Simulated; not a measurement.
## Ba: energy change per atom and pressure against volume scale

All results are calculated. Plane-wave DFT, scalar-relativistic PAW made under PBE with cores redone for the functional, no dispersion; the given relaxed cell is scaled uniformly, energy at zero smearing counts from the unscaled cell, pressure at the given Fermi-Dirac smearing is positive in compression.

The cell before it is scaled or strained (space group P6_3/mmc, No. 194):
```
CELL_PARAMETERS angstrom
4.47840 0.00000 0.00000
-2.23920 3.87840 0.00000
0.00000 0.00000 7.33910
ATOMIC_POSITIONS crystal
Ba 0.33333 0.66667 0.25000
Ba 0.66667 0.33333 0.75000
```

Settings of every row: spin polarised no; functional PBE; wave cutoff 420 eV; smearing width 0.1 eV; k mesh 13x13x7.

Atom starting moment: 0 on all atoms.

Limits: no spin-orbit coupling, which can matter with elements this heavy; the cell comes from a prototype or a list of computed structures and needn't be the stable phase.

```
row  volume scale  V (Å³/atom)  energy change per atom (meV)  pressure (GPa)
  1          0.88       56.088                         24.95            1.23
  2          0.92       58.638                         10.08            0.76
  3          0.96       61.187                          2.08            0.36
  4          1.04       66.286                          3.04           -0.29
  5          1.08       68.835                         10.49           -0.55
  6          1.12       71.385                             ?               ?
```

Question: what energy change per atom and pressure should row 6 give?

Worked fit of energy change per atom. Take u = (V_r/V)^(2/3) − 1 with V_r = 61.187 Å³ an atom, which is twice the finite (Eulerian) strain; such expansions in the strain, on which the Birch-Murnaghan equation of state is built, carry the rest volume and the bulk modulus. The shown rows have u = 0.05972, 0.02877, 0, -0.05196, -0.07551. Least squares give energy change per atom = 2.073 + 166.59 × u + 3655.2 × u² meV; a straight line predicts inner rows, each left out in turn, worse (root mean square 7.5 against 0.29 meV). The rows lie off it by -0.11, 0.19, 0.01, -0.25, 0.16 (root mean square 0.17 meV). The withheld row has u = -0.09766, so the fit gives 2.073 + 166.59 × (-0.09766) + 3655.2 × (-0.09766)² = 20.67 meV.

The calculation gave 21.75 meV. The fit lies 1.08 meV (5 % of the value, 4.7 % of the column's range) below it; its largest miss of a shown row is 0.25 meV. This row lies beyond the range of the fit.

Worked fit of pressure. Take u = (V_r/V)^(2/3) − 1 with V_r = 61.187 Å³ an atom, which is twice the finite (Eulerian) strain; such expansions in the strain, on which the Birch-Murnaghan equation of state is built, carry the rest volume and the bulk modulus. The shown rows have u = 0.05972, 0.02877, 0, -0.05196, -0.07551. Least squares give pressure = 0.359 + 13.46 × u + 18.8 × u² GPa; a straight line predicts inner rows, each left out in turn, worse (root mean square 0.038 against 0.0022 GPa). All shown rows lie on it to the printed digit. The pressure vanishes at u = -0.0277, or V = 63.82 Å³ an atom, and there the bulk modulus at fixed shape and fractions is B = −V dP/dV = (2/3)(1 + u) dP/du = 8.05 GPa. Letting shape and atoms relax would as a rule lower it, by much in layered, chain or molecular crystals. The withheld row has u = -0.09766, so the fit gives 0.359 + 13.46 × (-0.09766) + 18.8 × (-0.09766)² = -0.78 GPa.

The calculation gave -0.77 GPa. The fit lies 0.01 GPa (0.5 % of the column's range) below it, one unit of the last digit. This row lies beyond the range of the fit.

Timing: 7 timed runs behind this (PBE equation of state; inputs of 2 atoms) needed 8.2 to 21 s of wall time each (median 13 s), on one thread (processor not recorded). The program was a development build.
